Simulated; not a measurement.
**CaMn2P2 (P-3m1): equation of state**

Aim: the bulk modulus of CaMn2P2 (P-3m1) from energies at several volumes around the relaxed one, with shape and atoms relaxed at each.

Program: an electronic-structure code. Level of theory: DFT PBE, scalar-relativistic, plane waves, PAW. These are calculated values, not measurements.

Spin polarisation is switched off on purpose; where the compound carries moments, volume, stiffness and gap are then not the real material's.

### 1 The starting structure

It takes space group P-3m1 (No. 164, trigonal). The conventional cell has a = 3.755 Å, b = 3.755 Å, c = 6.710 Å, α = 90.00°, β = 90.00°, γ = 120.00°. Ca (site symmetry -3m) has 6 P at 2.92 Å and 6 Mn at 3.35 Å as nearest neighbours. Mn (site symmetry 3m) is surrounded by 4 P at 2.20 to 2.25 Å. P (site symmetry 3m) is surrounded by 4 Mn at 2.20 to 2.25 Å and 3 Ca at 2.92 Å.

Structure file:

```cif
data_structure
_symmetry_space_group_name_H-M 'P-3m1'
_symmetry_Int_Tables_number 164
_cell_length_a 3.7545
_cell_length_b 3.7545
_cell_length_c 6.7096
_cell_angle_alpha 90.000
_cell_angle_beta 90.000
_cell_angle_gamma 120.000
_cell_volume 81.91
loop_
_atom_site_label
_atom_site_type_symbol
_atom_site_symmetry_multiplicity
_atom_site_Wyckoff_symbol
_atom_site_fract_x
_atom_site_fract_y
_atom_site_fract_z
_atom_site_occupancy
Ca1 Ca 1 a 0.00000 0.00000 0.00000 1
Mn1 Mn 2 d 0.33333 0.66667 0.62011 1
P1 P 2 d 0.33333 0.66667 0.29229 1
```

This cell comes from an earlier session at PBE: 16.382 Å³/atom at -0.01 GPa, on a 12×12×6 mesh.

Volume factors to run: 0.980, 1.020, 0.960, 1.040.

### 2 Scaling the volume by 0.980

Contents of input.yaml:

```yaml
crystal:
  lattice:
    - [3.7293210012, 0.0, 0.0]
    - [-1.8646605006, 3.2296867259, 0.0]
    - [0.0, 0.0, 6.6645787232]
  atoms:
    - { symbol: Ca, position: [0.0, 0.0, 0.0] }
    - { symbol: Mn, position: [0.3333333333, 0.6666666667, 0.6201108352] }
    - { symbol: Mn, position: [0.6666666667, 0.3333333333, 0.3798891648] }
    - { symbol: P, position: [0.3333333333, 0.6666666667, 0.2922894904] }
    - { symbol: P, position: [0.6666666667, 0.3333333333, 0.7077105096] }
basis:
  ecutwfc: 420
  ecutrho_ratio: 4
kpoints:
  mp_grid: { grid: [12, 12, 6] }
hamiltonian:
  xc: pbe
scf:
  occupations: { method: gaussian, width: 0.05 }
output:
  forces: true
  stress: true
  eigenvalues: true
relax:
  f_tol: 0.01
  max_steps: 40
  cell: { stress_tol: 0.1, fix: [volume] }
```

Started as:

```bash
$ dft run input.yaml --threads 2 --pin off --max-ram 5120MiB --backend cpu --events-out ev --progress --plain --runs-dir out
```

Output:

```text
Warning: RAYON_NUM_THREADS=2 ignored (pool sized by the plan → 2); use --threads N
Engine: dft, x86_64-unknown-linux-gnu
Pseudopotentials: kind: paw
Pseudopotential: Ca, paw, valence charge 10, recommended cutoff 420 eV (normal), Ca.paw
Pseudopotential: Mn, paw, valence charge 15, recommended cutoff 420 eV (normal), Mn.paw
Pseudopotential: P, paw, valence charge 5, recommended cutoff 420 eV (normal), P.paw
Functional definition: PBE
  parameter kappa = 0.804
  parameter beta = 0.06672455060314922
  exchange = pbe_x(kappa = kappa, mu = beta*pi^2/3)
  correlation = pbe_c(beta = beta)
Crystal: 5 atoms, lattice volume = 80.272 Å³
Basis set: ecut = 420 eV, 1583 PW (Γ), exchange–correlation on 50×50×90 points (8 copies of the dense FFT grid, shifted against one another)
Bands: 30, of which v1, the nominal top of the filled ones, is band 25 counted from 1 (24 counted from 0)
Symmetry: 12 space group operations
Space group: P-3m1 (ITA 164), of the structure as read, at distance tolerance 4.3e-5 Å
k-points: 100 of 864
Non-local potential: Ca, projectors of the file, l = 0: 3, l = 1: 2, l = 2: 2
Non-local potential: Mn, projectors of the file, l = 0: 3, l = 1: 2, l = 2: 3, l = 3: 1
Non-local potential: P, projectors of the file, l = 0: 2, l = 1: 2, l = 2: 2
PAW form: soft (Blöchl's): semilocal exchange-correlation on the pseudo side does not see the compensation charge
PAW one-centre angular grid: Ca, 110 points (default); XC on 64 Gauss nodes
PAW one-centre angular grid: Mn, 590 points (default); XC on 64 Gauss nodes
PAW one-centre angular grid: P, 110 points (default); XC on 64 Gauss nodes
Initial density: superposition of atomic densities (neutral atoms: chi_scale 0, normalization atom), corrected by the library's trained network
Initial wavefunctions: pseudopotential atomic-orbital guess
Functional: x = pbe(κ = 0.804, μ = 0.2195149727645171), c = pbe(β = 0.06672455060314922)
SCF iter   1: F=—  HF=-11129.077578 eV  |F-HF|=—  |Δ(HF+E_count)|=         —  Δρ=5.79e-3  dr2=1.64e-2  ethr=1.77e-3  ⟨swp⟩=9.3  Hψ=15185  notcnv=0
preconditioner: auto → Kerker (q_TF=auto, 2.521 Å⁻¹)  [metal: Δε(μ)=0.007 eV  Ē_g=8.394 eV  σ=0.050 eV  W_gap=0.07  n_scr=22 (ndim 8)  ℏωp=23.4 eV  f_vac=0.000  D(μ)=7.83/eV (n_scr^D=98)]
SCF iter   2: F=—  HF=-11129.076112 eV  |F-HF|=—  |Δ(HF+E_count)|=   1.47e-3  Δρ=3.10e-3  dr2=5.58e-3  ethr=3.28e-5  ⟨swp⟩=2.1  Hψ=4983  notcnv=0  defer=12
SCF iter   3: F=—  HF=-11129.075479 eV  |F-HF|=—  |Δ(HF+E_count)|=   6.34e-4  Δρ=1.29e-3  dr2=2.50e-3  ethr=1.12e-5  ⟨swp⟩=2.0  Hψ=4482  notcnv=0  defer=13
SCF iter   4: F=—  HF=-11129.075318 eV  |F-HF|=—  |Δ(HF+E_count)|=   1.61e-4  Δρ=6.04e-4  dr2=8.45e-4  ethr=4.99e-6  ⟨swp⟩=1.0  Hψ=2952  notcnv=0  defer=13
SCF iter   5: F=—  HF=-11129.075226 eV  |F-HF|=—  |Δ(HF+E_count)|=   9.20e-5  Δρ=1.44e-4  dr2=4.02e-5  ethr=1.69e-6  ⟨swp⟩=1.9  Hψ=3211  notcnv=0  defer=13
SCF iter   6: F=—  HF=-11129.075210 eV  |F-HF|=—  |Δ(HF+E_count)|=   1.54e-5  Δρ=6.72e-5  dr2=3.66e-6  ethr=8.05e-8  ⟨swp⟩=2.1  Hψ=4006  notcnv=0  defer=13
SCF iter   7: F=—  HF=-11129.075211 eV  |F-HF|=—  |Δ(HF+E_count)|=   2.94e-7  Δρ=1.41e-5  dr2=1.14e-7  ethr=7.31e-9  ⟨swp⟩=2.0  Hψ=4063  notcnv=0  defer=13
SCF iter   8: F=-11129.075211 eV  HF=-11129.075211 eV  |F-HF|=6.59e-9  |Δ(HF+E_count)|=   6.09e-8  Δρ=5.95e-6  dr2=2.09e-8  ethr=2.00e-10  ⟨swp⟩=7.3  Hψ=13389  notcnv=0
SCF 1 converged in 8 iterations: F = -11129.075211 eV  dr2 = 2.09e-8
relax step   1: F+E_penalty+E_count = -11129.07521083 eV  Δ(F+E_penalty+E_count) = +0.000e0 eV  max|allowed force component| = 1.776e-1 eV/Å  Δτ_max = 0.0000 Å  P = +2.678 GPa  Ω = 80.272 Å³  fix = [volume]  reactions: volume +2.678 GPa  (8 SCF iters, dr2 threshold 1.00e-7 eV, accepted)
Initial density: handed on by an earlier stage of this run
Initial wavefunctions: those handed on with the density
iter 1 solved again at ethr=6.64e-6 eV; its pass at ethr=3.10e-3 eV (dr2=3.32e-3 eV) is discarded
SCF iter   1: F=—  HF=-11129.077524 eV  |F-HF|=—  |Δ(HF+E_count)|=         —  Δρ=1.34e-3  dr2=3.26e-3  ethr=6.64e-6  ⟨swp⟩=2.0  Hψ=16313  notcnv=0
preconditioner: auto → Kerker (q_TF=auto, 2.521 Å⁻¹)  [metal: Δε(μ)=0.006 eV  Ē_g=8.370 eV  σ=0.050 eV  W_gap=0.07  n_scr=22 (ndim 8)  ℏωp=23.4 eV  f_vac=0.000  D(μ)=8.47/eV (n_scr^D=122)]
SCF iter   2: F=—  HF=-11129.077290 eV  |F-HF|=—  |Δ(HF+E_count)|=   2.34e-4  Δρ=5.44e-4  dr2=8.14e-4  ethr=6.52e-6  ⟨swp⟩=1.1  Hψ=3009  notcnv=0
SCF iter   3: F=—  HF=-11129.077187 eV  |F-HF|=—  |Δ(HF+E_count)|=   1.03e-4  Δρ=1.35e-4  dr2=6.97e-5  ethr=1.63e-6  ⟨swp⟩=1.8  Hψ=3631  notcnv=0
SCF iter   4: F=—  HF=-11129.077165 eV  |F-HF|=—  |Δ(HF+E_count)|=   2.22e-5  Δρ=6.46e-5  dr2=3.07e-6  ethr=1.39e-7  ⟨swp⟩=2.0  Hψ=3838  notcnv=0
iter 5 did not close the SCF: its close was put off for the readings that it lacked (scf_convergence_deferred on its scf_iter line)
SCF iter   5: F=-11129.077164 eV  HF=-11129.077164 eV  |F-HF|=1.53e-7  |Δ(HF+E_count)|=   5.42e-7  Δρ=1.26e-5  dr2=2.53e-7  ethr=6.15e-9  ⟨swp⟩=2.0  Hψ=4150  notcnv=0
SCF iter   6: F=-11129.077164 eV  HF=-11129.077164 eV  |F-HF|=2.96e-8  |Δ(HF+E_count)|=   2.76e-8  Δρ=4.48e-6  dr2=4.86e-8  ethr=5.05e-10  ⟨swp⟩=4.5  Hψ=13846  notcnv=0
SCF 2 converged in 6 iterations: F = -11129.077164 eV  dr2 = 4.86e-8
relax step   2: F+E_penalty+E_count = -11129.07716435 eV  Δ(F+E_penalty+E_count) = -1.954e-3 eV  max|allowed force component| = 6.436e-2 eV/Å  Δτ_max = 0.0078 Å  P = +2.348 GPa  Ω = 80.272 Å³  fix = [volume]  reactions: volume +2.348 GPa  (6 SCF iters, dr2 threshold 5.00e-7 eV, accepted)
iter 1 solved again at ethr=2.48e-7 eV; its pass at ethr=3.10e-3 eV (dr2=1.24e-4 eV) is discarded
SCF iter   1: F=—  HF=-11129.077512 eV  |F-HF|=—  |Δ(HF+E_count)|=         —  Δρ=3.57e-4  dr2=1.37e-4  ethr=2.48e-7  ⟨swp⟩=3.0  Hψ=16104  notcnv=0
preconditioner: auto → Kerker (q_TF=auto, 2.521 Å⁻¹)  [metal: Δε(μ)=0.009 eV  Ē_g=8.362 eV  σ=0.050 eV  W_gap=0.10  n_scr=22 (ndim 8)  ℏωp=23.4 eV  f_vac=0.000  D(μ)=8.47/eV (n_scr^D=122)]
SCF iter   2: F=—  HF=-11129.077486 eV  |F-HF|=—  |Δ(HF+E_count)|=   2.57e-5  Δρ=1.63e-4  dr2=3.40e-5  ethr=2.48e-7  ⟨swp⟩=1.1  Hψ=3013  notcnv=0
SCF iter   3: F=—  HF=-11129.077481 eV  |F-HF|=—  |Δ(HF+E_count)|=   5.22e-6  Δρ=3.33e-5  dr2=2.25e-6  ethr=6.80e-8  ⟨swp⟩=2.1  Hψ=3665  notcnv=0
iter 4 did not close the SCF: its close was put off for the readings that it lacked (scf_convergence_deferred on its scf_iter line)
SCF iter   4: F=-11129.077481 eV  HF=-11129.077481 eV  |F-HF|=3.73e-8  |Δ(HF+E_count)|=   2.54e-7  Δρ=1.32e-5  dr2=1.16e-7  ethr=4.50e-9  ⟨swp⟩=2.0  Hψ=3606  notcnv=0
iter 5 did not close the SCF: its close was put off for the readings that it lacked (scf_convergence_deferred on its scf_iter line)
SCF iter   5: F=-11129.077481 eV  HF=-11129.077481 eV  |F-HF|=9.92e-9  |Δ(HF+E_count)|=   3.35e-9  Δρ=4.39e-6  dr2=1.77e-8  ethr=2.32e-10  ⟨swp⟩=2.1  Hψ=4249  notcnv=0
SCF iter   6: F=-11129.077481 eV  HF=-11129.077481 eV  |F-HF|=4.91e-11  |Δ(HF+E_count)|=  4.80e-10  Δρ=1.35e-6  dr2=1.33e-9  ethr=3.54e-11  ⟨swp⟩=3.8  Hψ=11660  notcnv=0
SCF 3 converged in 6 iterations: F = -11129.077481 eV  dr2 = 1.33e-9
relax step   3: F+E_penalty+E_count = -11129.07748083 eV  Δ(F+E_penalty+E_count) = -3.165e-4 eV  max|allowed force component| = 1.160e-2 eV/Å  Δτ_max = 0.0033 Å  P = +2.237 GPa  Ω = 80.272 Å³  energy of the carried Pulay correction = -2.079e-18 eV  fix = [volume]  reactions: volume +2.237 GPa  (6 SCF iters, dr2 threshold 2.59e-7 eV, accepted)
[... 10 lines left out ...]
relax step   4: F+E_penalty+E_count = -11129.07750522 eV  Δ(F+E_penalty+E_count) = -2.439e-5 eV  max|allowed force component| = 1.987e-4 eV/Å  Δτ_max = 0.0010 Å  P = +2.220 GPa  Ω = 80.272 Å³  energy of the carried Pulay correction = -6.237e-18 eV  fix = [volume]  reactions: volume +2.220 GPa  (6 SCF iters, dr2 threshold 8.42e-9 eV, accepted)
Initial wavefunctions: pseudopotential atomic-orbital guess (no wavefunctions were taken with the density)
iter 1 solved again at ethr=4.05e-6 eV; its pass at ethr=3.10e-3 eV (dr2=2.03e-3 eV) is discarded
SCF iter   1: F=—  HF=-11129.077516 eV  |F-HF|=—  |Δ(HF+E_count)|=         —  Δρ=3.31e-6  dr2=4.36e-9  ethr=4.05e-6  ⟨swp⟩=2.8  Hψ=21827  notcnv=0
eigensolver tolerance schedule: the retry pair's looser diagonalisation over-reported the residual by 464867.74 of it (diagonalisation noise at an unbounded share of the residual, at the tolerance the schedule requests for it); recorded, not acted on — ethr = c·dr2/N_el stays at c = 1.0e-1
preconditioner: auto → Kerker (q_TF=auto, 2.521 Å⁻¹)  [metal: Δε(μ)=0.007 eV  Ē_g=8.361 eV  σ=0.050 eV  W_gap=0.08  n_scr=22 (ndim 8)  ℏωp=23.4 eV  f_vac=0.000  D(μ)=8.47/eV (n_scr^D=122)]
SCF iter   2: F=—  HF=-11129.077506 eV  |F-HF|=—  |Δ(HF+E_count)|=   9.96e-6  Δρ=1.87e-6  dr2=9.07e-10  ethr=8.72e-12  ⟨swp⟩=4.5  Hψ=9659  notcnv=0
SCF iter   3: F=—  HF=-11129.077506 eV  |F-HF|=—  |Δ(HF+E_count)|=  2.36e-11  Δρ=1.18e-6  dr2=4.43e-10  ethr=1.81e-12  ⟨swp⟩=1.2  Hψ=3024  notcnv=0
iter 4 did not close the SCF: its close was put off for the readings that it lacked (scf_convergence_deferred on its scf_iter line)
SCF iter   4: F=-11129.077506 eV  HF=-11129.077506 eV  |F-HF|=2.36e-11  |Δ(HF+E_count)|=  1.89e-10  Δρ=3.62e-7  dr2=8.33e-11  ethr=1.00e-12  ⟨swp⟩=2.0  Hψ=4302  notcnv=0
iter 5 did not close the SCF: its close was put off for the readings that it lacked (scf_convergence_deferred on its scf_iter line)
SCF iter   5: F=-11129.077506 eV  HF=-11129.077506 eV  |F-HF|=5.46e-12  |Δ(HF+E_count)|=  3.46e-11  Δρ=9.62e-8  dr2=7.86e-12  ethr=1.00e-12  ⟨swp⟩=1.0  Hψ=3005  notcnv=0
SCF iter   6: F=-11129.077506 eV  HF=-11129.077506 eV  |F-HF|=3.64e-12  |Δ(HF+E_count)|=  1.82e-12  Δρ=6.01e-8  dr2=2.48e-12  ethr=1.00e-12  ⟨swp⟩=3.9  Hψ=11064  notcnv=0
SCF 5 converged in 6 iterations: F = -11129.077506 eV  dr2 = 2.48e-12
relax step   5: F+E_penalty+E_count = -11129.07750557 eV  Δ(F+E_penalty+E_count) = -3.517e-7 eV  max|allowed force component| = 1.988e-4 eV/Å  Δτ_max = 0.0000 Å  P = +2.220 GPa  Ω = 80.272 Å³  fix = [volume]  reactions: volume +2.220 GPa  stress off target by 9.76e-4 GPa on what of the cell is left free  SCF on the basis re-selected at this cell (its energy is not comparable with the rows above)  (6 SCF iters)
basis re-selected at this cell: Δ(F+E_penalty+E_count) = -3.517e-7 eV, ΔP = -0.000 GPa vs the last step (what re-selecting the basis moved, of the pressure what is left beyond the Pulay correction that the steps carried, after the strain that the cell walked since its last selection, with what the two solves' SCF thresholds leave and, on support functions, any second-order correction that the steps lacked; it is no measure of the basis error at this ecutwfc). This SCF's stress stands 9.76e-4 GPa from its target on what of the cell is left free (relax.cell.stress_tol is 1.00e-1 GPa) and its largest allowed force component is 1.99e-4 eV/Å (relax.f_tol is 1.00e-2 eV/Å): within both
SCF converged after 6 iterations
Free energy (F): -11129.077506 eV
Harris-Foulkes:  -11129.077506 eV  (|F-HF|=3.64e-12)
Internal energy: -11129.066916 eV  (E = F + TS)
E sigma→0 (E₀):  -11129.072211 eV
Entropy (-TS):   -0.010590 eV (-2.118 meV/atom)
Fermi energy:    11.644525 eV
--- Per-component energies (eV) ---
  E_band       = -611.354046
  E_kinetic    = 1047.440008
  E_local      = -6092.802676  (includes V_loc(G=0)·N_el)
  E_nonlocal   = 609.131671
  E_hartree    = 2546.475421
  E_xc         = -494.537579
  E_vxc        = -593.123112  (∫ρ·V_xc dr)
  E_paw        = -4595.310096  (= ΣΔE_a)
  E_vpaw       = -674.950651  (= ΣTr[D̂ρ^β])
  E_aug_tail   = -0.000020  (compensation charges beyond the density's cutoff)
  E_ewald      = -4149.463645
  E_smearing   = -0.010590  (= −TS)
  E_closure    = 0.000000  (closes the sum)
  Σ components = -11129.077506   (vs F -11129.077506, Δ=0.00e0)
--- Forces (eV/Å), atoms counted from 1 ---
  atom   1  Ca     0.00000000     0.00000000     0.00000000
  atom   2  Mn     0.00000000    -0.00000000    -0.00019876
  atom   3  Mn    -0.00000000     0.00000000     0.00019876
  atom   4  P     -0.00000000     0.00000000    -0.00017318
  atom   5  P      0.00000000    -0.00000000     0.00017318
  max |Σ_I F_I| component: 2.08e-17 eV/Å
--- Stress (GPa, compression-positive) ---
        2.219341      -0.000000       0.000000
       -0.000000       2.219341       0.000000
        0.000000       0.000000       2.220804
  P = ⅓ Tr σ = 2.2198 GPa (22.198 kbar)
--- Band table (eV; the first three rows and the last of 100) ---
  k-point 0: bands = ["-67.2247", "-67.1944", "-36.1108", "-36.1108", "-36.0353", "-36.0353", "-35.9090", "-35.8254", "-28.6674", "-9.7593", "-9.6672", "-9.6672", "-0.5336", "0.9727", "6.4966", "7.9974", "7.9974", "8.1415", "8.2227", "8.2227", "10.4640", "10.4640", "11.3420", "11.8479", "11.8479", "13.8769", "13.8769", "13.9327", "15.0246", "15.3465"]
  k-point 1: bands = ["-67.2247", "-67.1944", "-36.1108", "-36.1108", "-36.0353", "-36.0353", "-35.9090", "-35.8254", "-28.6674", "-9.7598", "-9.6673", "-9.6673", "-0.4779", "0.8844", "6.5871", "7.9680", "7.9680", "8.1156", "8.2515", "8.2515", "10.4973", "10.4973", "11.3566", "11.8105", "11.8105", "13.5389", "13.8635", "13.8635", "15.1165", "15.1165"]
  k-point 2: bands = ["-67.2247", "-67.1944", "-36.1108", "-36.1108", "-36.0353", "-36.0353", "-35.9090", "-35.8255", "-28.6673", "-9.7609", "-9.6673", "-9.6673", "-0.3419", "0.6853", "6.7817", "7.9224", "7.9224", "8.0469", "8.2961", "8.2961", "10.5681", "10.5681", "11.4043", "11.7345", "11.7345", "13.0286", "13.8267", "13.8267", "14.8980", "14.8980"]
  k-point 99: bands = ["-67.2094", "-67.2094", "-36.1297", "-36.0937", "-36.0937", "-36.0262", "-35.8516", "-35.8516", "-28.6450", "-9.8194", "-9.8194", "-9.6959", "1.3271", "1.3271", "6.9525", "6.9525", "7.5509", "7.6191", "8.6905", "8.6905", "9.7859", "10.0240", "10.8383", "10.8383", "10.9972", "11.7665", "11.7665", "12.9112", "12.9112", "13.7474"]
--- Relaxed structure (4 steps of the walk, 4 accepted, 1 SCFs on fresh bases) ---
  F+E_penalty+E_count = -11129.07750557 eV   max|allowed force component| = 1.988e-4 eV/Å   (the final SCF, on the basis selected at the relaxed cell)
  cell:  # Å, volume = 80.2718 Å³
    - [3.7325427981708175, 1.734381890535679e-36, -4.126699506921807e-19]
    - [-1.8662713990854087, 3.232476883928581, 2.0633497534609034e-19]
    - [-7.37472417151727e-19, -7.748679077142248e-37, 6.653078438364313]
  atoms:
    - { symbol: Ca, position: [5.026392384315183e-35, 3.0809917154483634e-35, -2.6029004203042544e-20] }
    - { symbol: Mn, position: [0.33333333333333326, 0.6666666666666665, 0.6205247043874003] }
    - { symbol: Mn, position: [0.6666666666666666, 0.33333333333333326, 0.3794752956125996] }
    - { symbol: P, position: [0.33333333333333326, 0.6666666666666665, 0.29048068606632305] }
    - { symbol: P, position: [0.6666666666666666, 0.33333333333333326, 0.7095193139336771] }
```

It took 41 s on 2 threads of AMD EPYC 7R43 (Zen 3), shared host; peak memory 0.57 GiB.

The steps of the relaxation:

```csv
step,energy from step 1 (meV/atom),largest force component (eV/Å),pressure (GPa),volume (Å³/atom)
1,0.0,0.178,2.68,16.054
2,-0.4,0.064,2.35,16.054
3,-0.5,0.012,2.24,16.054
4,-0.5,0.000,2.22,16.054
5,-0.5,0.000,2.22,16.054
```

Step 1 is the start. Step 5 repeats the geometry before it on a plane-wave basis chosen anew for the final cell, which leaves the energy as it was.

In short: volume 16.054 Å³/atom, pressure 2.22 GPa, a metal on this mesh.

(Part 1 of 4 ends here.)
